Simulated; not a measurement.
All numbers below come from an electronic-structure code, DFT PBE, scalar-relativistic, plane waves, PAW. Settings: cutoff 420 eV, Γ-centred meshes spaced at most about 0.3 Å⁻¹, and about 0.25 Å⁻¹ or finer for metals (2π included), Gaussian smearing. No spin polarisation in the final relaxations.

These are static total energies at zero pressure.

Two forms of Ca3Sn2N were relaxed alike.

A.

```yaml
crystal:
  lattice:
    - [6.46904, 0.00000, 0.00000]
    - [-3.23452, 5.60235, 0.00000]
    - [0.00000, 0.00000, 7.76942]
  atoms:
    - { symbol: Ca, position: [0.50000, 0.00000, 0.50000] }
    - { symbol: Ca, position: [0.00000, 0.50000, 0.50000] }
    - { symbol: Ca, position: [0.50000, 0.50000, 0.50000] }
    - { symbol: Sn, position: [0.00000, 0.00000, 0.76463] }
    - { symbol: Sn, position: [0.00000, 0.00000, 0.23537] }
    - { symbol: N, position: [0.00000, 0.00000, 0.50000] }
```

B.

```yaml
crystal:
  lattice:
    - [5.89220, 0.00000, 0.00000]
    - [-2.94610, 5.10280, 0.00000]
    - [0.00000, 0.00000, 5.58077]
  atoms:
    - { symbol: Ca, position: [0.00000, 0.50000, 0.00000] }
    - { symbol: Ca, position: [0.50000, 0.00000, 0.00000] }
    - { symbol: Ca, position: [0.50000, 0.50000, 0.00000] }
    - { symbol: Sn, position: [0.66667, 0.33333, 0.50000] }
    - { symbol: Sn, position: [0.33333, 0.66667, 0.50000] }
    - { symbol: N, position: [0.00000, 0.00000, 0.00000] }
```

**Question.** Which form is favoured at zero pressure, and by what margin per atom?

**Answer.** B is lower, by 206 meV/atom. A has space group P6/mmm (No. 191), 46.9 Å³/atom and no gap on its mesh; B has space group P6/mmm (No. 191), 28.0 Å³/atom and no gap. Counting Ca or Sn atoms around N (for each partner element, those within 1.25 times its shortest distance or 1.15 times the sum of covalent radii, where it is the nearest in units of that sum or under 1.3; the shortest distance is added where it exceeds 1.18 times the sum of covalent radii), A has N 2 and B has N 6 from 2.9 Å. The denser one is the lower, and pressure would at first widen the difference. Even the lower one lies +0.37 eV/atom against the reference forms of the elements (uncorrected), so neither is stable at this level. In A, Ca has 4 Ca at 3.23 Å, 2 N at 3.23 Å and 4 Sn at 3.83 Å; Sn is surrounded by 1 N at 2.06 Å, 1 Sn at 3.66 Å, 6 Ca at 3.83 Å and 1 Sn at 4.11 Å; N has 2 Sn at 2.06 Å and 6 Ca at 3.23 Å. In B, Ca has 2 N at 2.95 Å, 4 Ca at 2.95 Å and 4 Sn at 3.27 Å; Sn is surrounded by 6 Ca at 3.27 Å and 3 Sn at 3.40 Å; N is surrounded by 6 Ca at 2.95 Å. Both come from invented guesses. A third cell relaxed alike, in P-3m1, lies 1.00 eV/atom below the lower of the two.

Cells relaxed within their symmetry can be saddle points.

Timing: 3 of the runs behind this (PBE cell relaxation; inputs of 6 atoms) took 52 s to 1.9 min of wall time each, on one thread of Arm Neoverse V1. Launch command: `dft run input.yaml --threads 1 --pin off --max-ram 2560MiB --backend cpu --events-out ev --progress --plain --runs-dir out`. The hosts were shared, so the times are rough. The program was a development build.
